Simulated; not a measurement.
# Run, NiHO2

input.yaml

```yaml
crystal:
  lattice:
    - [2.860672, 0.0, 0.0]
    - [-1.430336, 2.477418, 0.0]
    - [-1.430336, 0.825806, 4.461736]
  atoms:
    - { symbol: Ni, position: [0.0, 0.0, 0.0] }
    - { symbol: O, position: [0.4051, 0.5949, 0.2153] }
    - { symbol: O, position: [0.5949, 0.4051, 0.7847] }
    - { symbol: H, position: [0.5, 0.5, 0.5] }
  symmetry: { tolerance: 0.0003 }
kpoints:
  mp_grid: { grid: [10, 10, 10], shift: [0, 0, 0] }
  band_path:
    path:
      - [0.0, 0.0, 0.0]
      - [0.0, 0.0, 0.5]
      - [0.62099083, -0.31049542, 0.18950458]
      - [0.68950458, -0.37900917, -0.18950458]
      - [0.5, 0.0, 0.0]
      - [0.0, 0.0, 0.0]
      - [0.68950458, -0.34475229, -0.34475229]
      - [0.65524771, -0.34475229, 0.0]
      - [0.5, -0.5, 0.0]
      - [0.0, 0.0, 0.0]
    npoints: 6
magnetization:
  spin_polarized: false
scf:
  occupations: { method: fermi_dirac }
  lower_state_search: "off"
  max_iter: 200
hamiltonian:
  pseudopotentials: { kind: paw }
  xc: r2scan
basis:
  ecutwfc: 500
  fft_grid_basis: typed
output:
  forces: true
  stress: true
  eigenvalues: true
  bader: true
  populations: true
  elf: true
  write_potential: true
  volumetric_format: npy
  dos:
    e_range: [-12, 8]
    de: 0.05
    projected: { site_lists: { H: [H], Ni: [Ni], O: [O] } }
checkpoint:
  read: saved_state
```

The saved state is an earlier solution for the same cell, perhaps on another mesh. 

Output (shortened):

```
SCF iter   1: F=-6996.8567 eV  Δρ=2.20e-3  dr2=2.00e-4  dr2_τ=5.98e-3
SCF iter   2: F=-6996.8572 eV  Δρ=3.61e-4  dr2=2.20e-5  dr2_τ=1.36e-6
SCF iter   3: F=-6996.8572 eV  Δρ=1.18e-4  dr2=2.64e-6  dr2_τ=1.95e-7
SCF iter   4: F=-6996.8572 eV  Δρ=1.10e-4  dr2=2.64e-6  dr2_τ=3.80e-8
SCF iter   5: F=-6996.8572 eV  Δρ=1.04e-4  dr2=1.92e-6  dr2_τ=4.71e-8
SCF iter   6: F=-6996.8572 eV  Δρ=4.91e-5  dr2=4.66e-7  dr2_τ=7.46e-9
SCF iter   7: F=-6996.8572 eV  Δρ=1.08e-5  dr2=2.32e-8  dr2_τ=6.83e-10
Free energy (F): -6996.8572 eV
Harris-Foulkes:  -6996.8572 eV  (|F-HF|=1.66e-8)
Internal energy: -6996.7646 eV  (E = F + TS)
E sigma→0 (E₀):  -6996.8109 eV
Entropy (-TS):   -0.0926 eV (-23.153 meV/atom)
Fermi energy:    9.8096 eV
--- Per-component energies (eV) ---
  E_band       = -491.3787
  E_kinetic    = 641.1244
  E_local      = -5714.4293  (includes V_loc(G=0)·N_el)
  E_nonlocal   = 734.7925
  E_hartree    = 2393.5097
  E_xc         = -233.1961
  E_vxc        = -338.7543  (∫ρ·V_xc dr)
  E_paw        = -1958.9088  (= ΣΔE_a)
  E_vpaw       = -623.6071  (= ΣTr[D̂ρ^β])
  E_aug_tail   = 0.0022  (compensation charges beyond the density's cutoff)
  E_vtau       = 22.4863  (kinetic-family band-sum trace: ∫τ·v_τ [+ j·A + Jᵃ·Aᵃ] dr)
  E_ewald      = -2859.2953
  E_core_change = -0.3639  (= ΣΔE_core)
  E_smearing   = -0.0926  (= −TS)
--- Forces (eV/Å), atoms counted from 1 ---
  atom   1  Ni     0.0000     0.0000     0.0000
  atom   2  O      0.0000     0.0000     1.5399
  atom   3  O      0.0000     0.0000    -1.5399
  atom   4  H      0.0000     0.0000     0.0000
--- Stress (GPa, compression-positive) ---
        9.2357       0.0000       0.0000
        0.0000       9.2357       0.0000
        0.0000       0.0000     -13.5898
  P = ⅓ Tr σ = 1.6272 GPa (16.272 kbar)
--- Löwdin populations: 4 sites ---
  site symbol       q [e]
     0     Ni     16.7603
     1      O      6.7322
     2      O      6.7322
     3      H      0.6493
  spilling = 0.0041 (of n_electrons = 31.0000)
--- Bader charges: 4 sites ---
  site symbol  charge [e]  shift [e]
     0     Ni      1.4205     0.0132
     1      O     -1.0159     0.0092
     2      O     -1.0159     0.0092
     3      H      0.6112     0.0052
```

Origin: a known structure type with other elements, at an estimated volume, so it need not be a known compound. Caveats: no spin polarisation, so a magnetic state may lie lower; atoms or cell far from equilibrium.

The run behind this (4 atoms in its input) took 28 s (wall time) on one thread (processor not recorded). The program was a development build.
